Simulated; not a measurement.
**Si (Fd-3m) at 2 levels of theory**

One geometry, relaxed with PBE; plane waves with PAW potentials, scalar-relativistic. No spin polarisation. Gaps are the least over mesh and band path; pressure is positive in compression.

```
Si
1.0
     0.00000    2.73515    2.73515
     2.73515    0.00000    2.73515
     2.73515    2.73515    0.00000
Si
2
Direct
  0.50000 0.50000 0.50000
  0.75000 0.75000 0.75000
```

```tsv
level	cutoff (eV)	k mesh	gap (eV)	pressure (GPa)
PBE	420	8×8×8	0.61	0.0
```

Task: What comes out on the same cell with LDA?

Result:
| level | cutoff (eV) | k mesh | gap (eV) | pressure (GPa) |
| --- | --- | --- | --- | --- |
| LDA | 420 | 8×8×8 | 0.51 | -3.4 |

The cell was reached from a generator's guess, though it ends in a space group that the Crystallography Open Database lists for this formula.

Timing: 3 of the runs behind this (inputs of 2 atoms) took 5.8 to 41 s of wall time each, on one thread of Arm Neoverse N1. The hosts were shared, so the times are rough. The program was a development build.
